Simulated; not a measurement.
The calculation used DFT PBE, scalar-relativistic, plane waves, PAW. Settings: cutoff 420 eV, Γ-centred meshes spaced at most about 0.3 Å⁻¹, and about 0.25 Å⁻¹ or finer for metals (2π included), Gaussian smearing. No spin polarisation.

Each guess is relaxed in cell and atoms at zero pressure, on a coarse mesh first where it starts far from rest and then on a converged one. The steps can't lower the symmetry of the start, but it can rise. Energies are static (0 K, no zero-point motion).

Two unrelaxed guesses for BaAs7:

A.

```
CELL_PARAMETERS angstrom
5.84916 0.00000 0.00000
0.00000 5.84916 0.00000
0.00000 0.00000 5.84916
ATOMIC_POSITIONS crystal
Ba 0.50000 0.50000 0.50000
As 0.14879 0.50000 0.50000
As 0.85121 0.50000 0.50000
As 0.50000 0.14879 0.50000
As 0.50000 0.85121 0.50000
As 0.50000 0.50000 0.14879
As 0.50000 0.50000 0.85121
As 0.00000 0.00000 0.00000
```

B.

```
CELL_PARAMETERS angstrom
0.00000 4.58028 4.58028
4.58028 0.00000 4.58028
4.58028 4.58028 0.00000
ATOMIC_POSITIONS crystal
Ba 0.00000 0.00000 0.00000
As 0.50000 0.50000 0.50000
As 0.50000 0.00000 0.00000
As 0.50000 0.00000 0.50000
As 0.00000 0.50000 0.50000
As 0.00000 0.50000 0.00000
As 0.50000 0.50000 0.00000
As 0.00000 0.00000 0.50000
```

Task: Do they relax into the same structure? If not, which is lower?

Result: No. B ends lower, by 0.70 eV/atom. A: Pm-3m at 25.0 Å³/atom → Pm-3m at 78.5 Å³/atom; B: Fm-3m at 24.0 Å³/atom → Fm-3m at 22.0 Å³/atom. Counting As atoms around Ba (those within 1.25 times the shortest such distance or 1.15 times the sum of covalent radii), the end of A has Ba 6 and the end of B has Ba 12. The end of A holds As–As pairs (shortest 2.14 Å); in the end of B the shortest As–As distance is 3.15 Å. End of A. Conventional cell: a = 8.563 Å. Around Ba lie 6 As at 3.21 Å; As on a site of symmetry 4mm is surrounded by 1 As at 2.14 Å, 1 Ba at 3.21 Å, 4 As at 4.55 Å, 1 Ba at 5.35 Å, 12 As at 6.15–6.24 Å and 1 As at 6.43 Å; around As on a site of symmetry m-3m lie 24 As at 6.15 Å (long contacts). End of B. Conventional cell: a = 8.901 Å. Ba has 12 As at 3.15 Å; around As on a site of symmetry m-3m lie 12 As at 3.15 Å; As on a site of symmetry mmm has 10 As at 3.15 Å and 2 Ba at 3.15 Å.

Ends held by symmetry can be saddle points. Even the lowest of the cells shown lies +0.24 eV/atom against the elements. In Fm-3m, Pm-3m an odd number of electrons in the primitive cell allows no gap without spin; a larger cell or a magnetic state could open one. Some structure types and database cells were kept out of the candidates from the start, so a known form may be missing.
